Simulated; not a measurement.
## Quadrupolar parameters in SnI₄

The cell is a structure deposited in the COD, its atoms then relaxed with PBE in this cell.

Space group Pa-3 (No. 205); a = 12.2600 Å.

| site | Wyckoff | site symmetry | x | y | z |
| --- | --- | --- | --- | --- | --- |
| Sn | 8c | .3. | 0.1292 | 0.1292 | 0.1292 |
| I9 | 8c | .3. | 0.2565 | 0.2565 | 0.2565 |
| I17 | 24d | 1 | 0.0051 | 0.9991 | 0.2577 |

One atom of each set is listed.

Method: Kohn–Sham DFT, r2SCAN, plane waves and PAW, scalar-relativistic, 500 eV cutoff, Γ-centred 3×3×3 k-points, Fermi–Dirac smearing 0.02 eV.

Conventions: |V_zz| ≥ |V_yy| ≥ |V_xx|, η = (V_xx − V_yy)/V_zz, C_Q = eQV_zz/h.

I-127: I = 5/2, Q = -688.2 mb. Nuclear quadrupole moments: year-2017 set (Pyykkö).

```
site  atoms         first shell  V_zz (10²¹ V/m²)     η  C_Q (MHz)
  Sn      8  4 I at 2.70–2.71 Å             -0.42  0.00          –
  I9      8      1 Sn at 2.70 Å              85.2  0.00      -1417
 I17     24      1 Sn at 2.71 Å              83.8  0.01      -1395
```

An axis of threefold or higher order runs through Sn and I9, so V_zz lies along it and η is zero. At I17 V_zz points along its bond to Sn (within 1°).

Sn has no stable isotope with a ground-state quadrupole moment in the table, so no C_Q is given.

Without spin–orbit coupling the gradients at and beside I can be off by some per cent, at some sites by more. With these PAW files V_zz is typically within 2 to 3 % of all-electron values, but misses above 10 % occur on I, Sn.

Run time: a run of the calculation behind this (40 atoms in its input) took 3.1 min of wall time on 4 threads of Intel Xeon Platinum 8259CL (Skylake/Cascade Lake), with a peak memory of 7.7 GiB. Command: `dft run input.yaml --threads 4 --pin off --max-ram 10240MiB --backend cpu --events-out ev --progress --plain --runs-dir out`. The host was shared, so the time is rough. The program was a development build.
